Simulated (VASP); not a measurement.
# TiN in VASP: relaxation of the atoms with PBE

Aim: the relaxation of the atoms of TiN with PBE.

All numbers are computed with VASP 6.6.1; they aren't measurements. Logs are shortened: lines on timing, memory, paths and dates and some standing lists are left out, and cuts for length are marked.

**1. The structure**

The cell holds a slab with vacuum, 6 atoms: a = 2.998 Å, b = 2.998 Å, c = 18.240 Å, α = 90.00°, β = 90.00°, γ = 90.00°.

The cell was built by a generator and needn't be a form met in nature.

**2. Relaxation of the atoms, PBE**

INCAR

```
SYSTEM = TiN
  ALGO = Normal
  EDIFF = 1E-7
  EDIFFG = -0.01
  ENCUT = 520
  GGA = PE
  IBRION = 2
  ISIF = 2
  ISMEAR = 1
  LASPH = .TRUE.
  LCHARG = .FALSE.
  LREAL = .FALSE.
  LWAVE = .FALSE.
  NELM = 100
  NSW = 40
  PREC = Accurate
  SIGMA = 0.1
```

KPOINTS

```
k-points
0
G
  14 14 1
  0 0 0
```

POSCAR

```
TiN
1.0
    2.9981327522      0.0000000000      0.0000000000
    0.0000000000      2.9981327522      0.0000000000
    0.0000000000      0.0000000000     18.2400000000
Ti N
3 3
Direct
    0.0000000000      0.0000000000      0.3837719298
    0.5000000000      0.5000000000      0.5000000000
    0.0000000000      0.0000000000      0.6162280702
    0.5000000000      0.5000000000      0.3837719298
    0.0000000000      0.0000000000      0.5000000000
    0.5000000000      0.5000000000      0.6162280702
```

Potentials or basis: VASP PAW PBE potentials, release 64 (Ti_sv, N).

Run with:

```console
$ cat potpaw_PBE.64/Ti_sv/POTCAR potpaw_PBE.64/N/POTCAR > POTCAR
$ mpirun -np 1 vasp_std > vasp.out
```

OUTCAR:

```text
SYSTEM = TiN
   EDIFF = 1E-7
   EDIFFG = -0.01
   ENCUT = 520
   GGA = PE
   IBRION = 2
   ISIF = 2
   ISMEAR = 1
   LASPH = .TRUE.
   LREAL = .FALSE.
   NELM = 100
   NSW = 40
   PREC = Accurate

 ion  position               nearest neighbor table
   1  0.000  0.000  0.384-   4 2.12   4 2.12   4 2.12   4 2.12   5 2.12
   2  0.500  0.500  0.500-   5 2.12   5 2.12   5 2.12   5 2.12   6 2.12   4 2.12
   3  0.000  0.000  0.616-   6 2.12   6 2.12   6 2.12   6 2.12   5 2.12
   4  0.500  0.500  0.384-   1 2.12   1 2.12   1 2.12   1 2.12   2 2.12
   5  0.000  0.000  0.500-   2 2.12   2 2.12   2 2.12   2 2.12   3 2.12   1 2.12
   6  0.500  0.500  0.616-   3 2.12   3 2.12   3 2.12   3 2.12   2 2.12

  LATTYP: Found a simple tetragonal cell.
 ALAT       =     2.9981327522
 C/A-ratio  =     6.0837866457

  Lattice vectors:

 A1 = (   2.9981327522,   0.0000000000,   0.0000000000)
 A2 = (   0.0000000000,   2.9981327522,   0.0000000000)
 A3 = (   0.0000000000,   0.0000000000,  18.2400000000)

Analysis of symmetry for initial positions (statically):
=====================================================================
 Subroutine PRICEL returns:
 Original cell was already a primitive cell.

 Routine SETGRP: Setting up the symmetry group for a
 simple tetragonal supercell.

 Subroutine GETGRP returns: Found 16 space group operations
 (whereof 16 operations were pure point group operations)
 out of a pool of 16 trial point group operations.

The static configuration has the point symmetry D_4h.

Analysis of symmetry for dynamics (positions and initial velocities):
=====================================================================
 Subroutine PRICEL returns:
 Original cell was already a primitive cell.

 Routine SETGRP: Setting up the symmetry group for a
 simple tetragonal supercell.

 Subroutine GETGRP returns: Found 16 space group operations
 (whereof 16 operations were pure point group operations)
 out of a pool of 16 trial point group operations.

The dynamic configuration has the point symmetry D_4h.

 Subroutine INISYM returns: Found 16 space group operations
 (whereof 16 operations are pure point group operations),
 and found     1 'primitive' translations

----------------------------------------------------------------------------------------

                                     Primitive cell

  volume of cell :     163.9557

  direct lattice vectors                    reciprocal lattice vectors
     2.998132752  0.000000000  0.000000000     0.333540935  0.000000000  0.000000000
     0.000000000  2.998132752  0.000000000     0.000000000  0.333540935  0.000000000
     0.000000000  0.000000000 18.240000000     0.000000000  0.000000000  0.054824561

  length of vectors
     2.998132752  2.998132752 18.240000000     0.333540935  0.333540935  0.054824561

  position of ions in fractional coordinates (direct lattice)
     0.000000000  0.000000000  0.383771930
     0.500000000  0.500000000  0.500000000
     0.000000000  0.000000000  0.616228070
     0.500000000  0.500000000  0.383771930
     0.000000000  0.000000000  0.500000000
     0.500000000  0.500000000  0.616228070

  ion indices of the primitive-cell ions
   primitive index   ion index
                 1           1
                 2           2
                 3           3
                 4           4
                 5           5
                 6           6

----------------------------------------------------------------------------------------

 KPOINTS: k-points

Automatic generation of k-mesh.
 Grid dimensions read from file:
 generate k-points for:   14   14    1

 Generating k-lattice:

  Cartesian coordinates                     Fractional coordinates (reciprocal lattice)
     0.023824352  0.000000000  0.000000000     0.071428571  0.000000000  0.000000000
     0.000000000  0.023824352  0.000000000     0.000000000  0.071428571  0.000000000
     0.000000000  0.000000000  0.054824561     0.000000000  0.000000000  1.000000000

  Length of vectors
     0.023824352  0.023824352  0.054824561

  Shift w.r.t. Gamma in fractional coordinates (k-lattice)
     0.000000000  0.000000000  0.000000000

 Subroutine IBZKPT returns following result:
 ===========================================

 Found     36 irreducible k-points:

 Following reciprocal coordinates:
            Coordinates               Weight
  0.000000  0.000000  0.000000      1.000000
  0.071429  0.000000  0.000000      4.000000
  0.142857  0.000000  0.000000      4.000000
  0.214286  0.000000  0.000000      4.000000
  0.285714  0.000000  0.000000      4.000000
  0.357143  0.000000  0.000000      4.000000
[... 16 lines left out ...]
  0.285714  0.214286  0.000000      8.000000
  0.357143  0.214286  0.000000      8.000000
 [... further k-points ...]
   k-points           NKPTS =     36   k-points in BZ     NKDIM =     36   number of bands    NBANDS=     30
   number of dos      NEDOS =    301   number of ions     NIONS =      6
   total plane-waves  NPLWV =  80640
   dimension x,y,z NGX =    24 NGY =   24 NGZ =  140
   dimension x,y,z NGXF=    48 NGYF=   48 NGZF=  280
   ions per type =               3   3
   NGX,Y,Z   is equivalent  to a cutoff of  13.31, 13.31, 12.76 a.u.
   NGXF,Y,Z  is equivalent  to a cutoff of  26.62, 26.62, 25.52 a.u.
 SYSTEM =  TiN
   PREC   = accura    normal or accurate (medium, high low for compatibility)
   ISTART =      0    job   : 0-new  1-cont  2-samecut
   ICHARG =      2    charge: 1-file 2-atom 10-const
   ISPIN  =      1    spin polarized calculation?
   LNONCOLLINEAR =      F non collinear calculations
   LSORBIT =      F    spin-orbit coupling
   LASPH  =      T    aspherical Exc in radial PAW
   ENCUT  =  520.0 eV  38.22 Ry    6.18 a.u.   5.57  5.57 33.91*2*pi/ulx,y,z
   NELM   =    100;   NELMIN=  2; NELMDL= -5     # of ELM steps
   EDIFF  = 0.1E-06   stopping-criterion for ELM
   LREAL  =      F    real-space projection
   EDIFFG = -.1E-01   stopping-criterion for IOM
   NSW    =     40    number of steps for IOM
   IBRION =      2    ionic relax: 0-MD 1-quasi-New 2-CG
   NFREE  =      1    steps in history (QN), initial steepest desc. (CG)
   ISIF   =      2    stress and relaxation
   ISYM   =      2    0-nonsym 1-usesym 2-fastsym
   POTIM  = 0.5000    time-step for ionic-motion
   TEBEG  =    0.0;   TEEND  =   0.0 temperature during run
   PSTRESS=    0.0 pullay stress
   NELECT =      51.0000    total number of electrons
   NUPDOWN=      -1.0000    fix difference up-down
   EMIN   =  10.00;   EMAX   =-10.00  energy-range for DOS
   EFERMI =   0.00;   METHOD = LEGACY
   ISMEAR =     1;   SIGMA  =   0.10  broadening in eV -4-tet -1-fermi 0-gaus
   EFERMI_NEDOS =   21; number of points for ismear=-14 and -15
   IALGO  =     38    algorithm
   IMIX   =      4    mixing-type and parameters
     AMIX     =   0.40;   BMIX     =  1.00
     AMIX_MAG =   1.60;   BMIX_MAG =  1.00
  volume/ion in A,a.u.               =      27.33       184.40
  Fermi-wavevector in a.u.,A,eV,Ry     =   1.109233  2.096146 16.740573  1.230397
  Thomas-Fermi vector in A             =   2.245770
   LORBIT       =      0    0 simple, 1 ext, 2 COOP (PROOUT), +10 PAW based schemes
   GGA     = PE    functional components
   LHFCALC =     F    Hartree Fock is set to
   AEXX    =    0.0000 exact exchange contribution
   IVDW    =     0    specifies the selected vdW correction
   LEPSILON=     F    determine dielectric tensor
   LRPA    =     F    only Hartree local field effects (RPA)
 conjugate gradient relaxation of ions
 non-spin polarized calculation
 Methfessel and Paxton  Order N= 1 SIGMA  =   0.10
  energy-cutoff  :      520.00
  volume of cell :      163.96
 maximum number of plane-waves:      4446
 NGX is ok and might be reduce to    24
   NGX = 11   NGY = 11   NGZ = 67

--------------------------------------- Ionic step        1  -------------------------------------------

 number of electron      50.9999994 magnetization

 Free energy of the ion-electron system (eV)
  ---------------------------------------------------
  ext. energy  EPLUGINS =         0.00000000
  ---------------------------------------------------
  free energy    TOTEN  =       -57.15600091 eV

  energy without entropy =      -57.15740109  energy(sigma->0) =      -57.15646763

------------------------ aborting loop because EDIFF is reached ----------------------------------------

  FORCE on cell =-STRESS in cart. coord.  units (eV):
  Direction    XX          YY          ZZ          XY          YZ          ZX
  --------------------------------------------------------------------------------------
  -------------------------------------------------------------------------------------
  Total       -4.5533920     -4.5533920     -2.8596313      0.0000000     -0.0000000      0.0000000
  in kB      -44.4958049    -44.4958049    -27.9443538      0.0000000     -0.0000000      0.0000000
  external PRESSURE =     -38.9786545 kB  Pullay stress =       0.0000000 kB

 VOLUME and BASIS-vectors are now :
 -----------------------------------------------------------------------------
  energy-cutoff  :      520.00
  volume of cell :      163.96
      direct lattice vectors                 reciprocal lattice vectors
     2.998132752  0.000000000  0.000000000     0.333540935  0.000000000  0.000000000
     0.000000000  2.998132752  0.000000000     0.000000000  0.333540935  0.000000000
     0.000000000  0.000000000 18.240000000     0.000000000  0.000000000  0.054824561
[... 161 lines left out ...]
 POSITION                                       TOTAL-FORCE (eV/Angst)
 -----------------------------------------------------------------------------------
      0.00000      0.00000      7.12787        -0.000000      0.000000     -0.016294
      1.49907      1.49907      9.12000        -0.000000     -0.000000      0.000000
      0.00000      0.00000     11.11213        -0.000000     -0.000000      0.016294
      1.49907      1.49907      6.91963        -0.000000      0.000000      0.013848
      0.00000      0.00000      9.12000        -0.000000     -0.000000      0.000000
      1.49907      1.49907     11.32037         0.000000      0.000000     -0.013848
 -----------------------------------------------------------------------------------
    total drift:                                0.000000      0.000000     -0.000000

  FREE ENERGIE OF THE ION-ELECTRON SYSTEM (eV)
  ---------------------------------------------------
  free  energy   TOTEN  =       -57.5484435213 eV

  energy  without entropy=      -57.5487142815  energy(sigma->0) =      -57.54853377

--------------------------------------- Ionic step        6  -------------------------------------------

 number of electron      50.9999992 magnetization

 Free energy of the ion-electron system (eV)
  ---------------------------------------------------
  ext. energy  EPLUGINS =         0.00000000
  ---------------------------------------------------
  free energy    TOTEN  =       -57.54846141 eV

  energy without entropy =      -57.54868323  energy(sigma->0) =      -57.54853535

 E-fermi :   2.0755     XC(G=0):  -5.4328

 val. band max:        2.0670765235   @ k =   0.5000   0.2143   0.0000
 cond. band min:       2.0817940179   @ k =   0.1429   0.0000   0.0000
 fundamental gap:      0.0147174944
 Fermi energy:         2.0755254684

 k-point     1 :       0.0000    0.0000    0.0000
  band No.  band energies     occupation
      1     -55.7691      2.00000
      2     -55.7540      2.00000
      3     -55.4777      2.00000
      4     -32.2464      2.00000
      5     -32.1811      2.00000
      6     -31.8912      2.00000
[... 781 lines left out ...]
     29       3.5497     -0.00000
     30       3.8203     -0.00000

 [... further k-points ...]

------------------------ aborting loop because EDIFF is reached ----------------------------------------

  FORCE on cell =-STRESS in cart. coord.  units (eV):
  Direction    XX          YY          ZZ          XY          YZ          ZX
  --------------------------------------------------------------------------------------
  -------------------------------------------------------------------------------------
  Total       -4.1753856     -4.1753856     -0.0766624      0.0000000      0.0000000      0.0000000
  in kB      -40.8019219    -40.8019219     -0.7491455      0.0000000      0.0000000      0.0000000
  external PRESSURE =     -27.4509965 kB  Pullay stress =       0.0000000 kB

 VOLUME and BASIS-vectors are now :
 -----------------------------------------------------------------------------
  energy-cutoff  :      520.00
  volume of cell :      163.96
      direct lattice vectors                 reciprocal lattice vectors
     2.998132752  0.000000000  0.000000000     0.333540935  0.000000000  0.000000000
     0.000000000  2.998132752  0.000000000     0.000000000  0.333540935  0.000000000
     0.000000000  0.000000000 18.240000000     0.000000000  0.000000000  0.054824561

 POSITION                                       TOTAL-FORCE (eV/Angst)
 -----------------------------------------------------------------------------------
      0.00000      0.00000      7.12701        -0.000000      0.000000      0.007245
      1.49907      1.49907      9.12000         0.000000     -0.000000      0.000000
      2.99813      2.99813     11.11299         0.000000     -0.000000     -0.007245
      1.49907      1.49907      6.92036         0.000000     -0.000000     -0.000494
      2.99813      2.99813      9.12000         0.000000     -0.000000      0.000000
      1.49907      1.49907     11.31964         0.000000      0.000000      0.000494
 -----------------------------------------------------------------------------------
    total drift:                                0.000000     -0.000000     -0.000000

  FREE ENERGIE OF THE ION-ELECTRON SYSTEM (eV)
  ---------------------------------------------------
  free  energy   TOTEN  =       -57.5484614078 eV

  energy  without entropy=      -57.5486832292  energy(sigma->0) =      -57.54853535

 reached required accuracy - stopping structural energy minimisation
```

Run time: 7.4 min. Hardware: 1 thread of Intel Xeon 6975P-C (Granite Rapids), shared host; peak memory 0.36 GiB.

Results:

- Free energy: -57.5485 eV
- Energy gained by relaxing: 65.4 meV/atom
- Ionic steps: 6
- Largest force after relaxing: 0.007 eV/Å
- Band gap on the k mesh: none (metal or under the smearing width)

Forces on the atoms (eV/Å):
```
Ti   0.000  0.000  0.007
Ti   0.000  0.000  0.000
Ti   0.000  0.000 -0.007
N    0.000  0.000  0.000
N    0.000  0.000  0.000
N    0.000  0.000  0.000
```

Step by step:
| step | energy change (eV) | largest force (eV/Å) | pressure (GPa) |
| --- | --- | --- | --- |
| 1 | 0.0000 | 1.7821 | -3.90 |
| 2 | -0.3370 | 0.9514 | -3.16 |
| 3 | -0.3828 | 0.4423 | -2.55 |
| 4 | -0.3924 | 0.0482 | -2.77 |
| 5 | -0.3924 | 0.0163 | -2.74 |
| 6 | -0.3925 | 0.0072 | -2.75 |

Final structure:
```
CELL_PARAMETERS angstrom
2.99813 0.00000 0.00000
0.00000 2.99813 0.00000
0.00000 0.00000 18.24000
ATOMIC_POSITIONS crystal
Ti 0.00000 0.00000 0.39074
Ti 0.50000 0.50000 0.50000
Ti 0.00000 0.00000 0.60926
N 0.50000 0.50000 0.37941
N 0.00000 0.00000 0.50000
N 0.50000 0.50000 0.62059
```

Levels at points of the mesh, in eV from the Fermi level:
```csv
k point,band 22,band 23,band 24,band 25,band 26,band 27,band 28,band 29
"(0.00, 0.00, 0.00)",-2.22,-2.22,-1.95,-1.95,-1.69,-0.68,-0.14,-0.14
"(0.50, 0.00, 0.00)",-4.52,-4.42,-4.25,0.83,1.03,1.30,1.51,1.62
"(0.50, 0.50, 0.00)",-3.89,-3.38,-2.34,-2.29,-2.29,0.88,0.88,1.36
```
